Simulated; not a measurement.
# A free layer of NbTe2

The task here is to estimate one member of a computed series from the others.

Method: DFT PBE+D3(BJ), scalar-relativistic, plane waves, PAW.

### The system as given

It takes space group P-3m1 (No. 164, trigonal). Conventional cell: a = 3.594 Å, b = 3.594 Å, c = 32.000 Å, α = 90.00°, β = 90.00°, γ = 120.00°. Around Nb (site symmetry -3m) lie 6 Te at 2.80 Å. Te (site symmetry 3m) is surrounded by 3 Nb at 2.80 Å.

Coordinates:

```xyz
3
Lattice="3.5942 0.0000 0.0000 -1.7971 3.1127 0.0000 0.0000 0.0000 32.0000" Properties=species:S:1:pos:R:3 pbc="T T T"
Nb    0.0000    0.0000   16.0000
Te    0.0000    2.0751   17.8765
Te    1.7971    1.0376   14.1235
```

The sheet was relaxed beforehand at this level: -18514.6223 eV a cell, work function 4.57 eV.

Set-up of the first run:

The input, input.yaml:

```yaml
crystal:
  lattice:
    - [3.6660861253, 0.0, 0.0]
    - [-1.8330430627, 3.174923717, 0.0]
    - [0.0, 0.0, 32.0]
  atoms:
    - { symbol: Nb, position: [0.0, 0.0, 0.5] }
    - { symbol: Te, position: [0.3333333333, 0.6666666667, 0.5586399653] }
    - { symbol: Te, position: [0.6666666667, 0.3333333333, 0.4413600347] }
  periodic: [true, true, false]
basis:
  ecutwfc: 420
kpoints:
  mp_grid: { grid: [15, 15, 1] }
  band_path:
    path:
      - [0, 0, 0]
      - [0.5, 0, 0]
      - [0.333333333333, 0.333333333333, 0]
      - [0, 0, 0]
    npoints: 8
hamiltonian:
  xc: pbe
  dispersion: d3bj
scf:
  occupations: { method: gaussian, width: 0.1 }
output:
  forces: true
  stress: true
  eigenvalues: true
relax:
  adjacent_minimum: "off"
  f_tol: 0.01
  max_steps: 40
```

Among the steps run: +2 % Biaxial strain; -2 % Biaxial strain; +4 % Biaxial strain; Biaxial strain: -4 %; Biaxial strain: +7 %.

One table of the session follows, with a row left open; its other results are not shown here.

It belongs to the step «Response to biaxial strain». 

| strain (%) | energy (meV/cell) | thickness (Å) |
| --- | --- | --- |
| -4 | 101.4 | 3.885 |
| -2 | 23.0 | 3.816 |
| 0 | 0.0 | 3.753 |
| +2 | ? | ? |
| +4 | 78.0 | 3.622 |
| +7 | 221.1 | 3.525 |

**Question.** Estimate the row for strain (%) = +2.

Worked estimate for «energy (meV/cell)». A straight line through the neighbours (0, 0.0) and (4, 78.0) gives 0.0 + (78.0 − 0.0) × (2 − 0) / (4 − 0) = 39.0; a parabola fitted to 4 rows on both sides gives 21.6.

The run gave: energy (meV/cell): 21.1; thickness (Å): 3.686. In «energy (meV/cell)» the line misses by +17.9 and the parabola by +0.5.

Limits of these values: Warnings in the runs' records: stress scf threshold loose.

Time and hardware: 8 of the runs behind this (inputs of 3 atoms) took 55 to 86 s of wall time each (median 70 s), on one thread (processor not recorded). Among them: PBE+D3(BJ) relaxation (5 runs), 59 to 80 s each; PBE+D3(BJ) single point, 74 s; PBE+D3(BJ) cell relaxation, 86 s. Each time covers all that its run computed. The program was a development build.
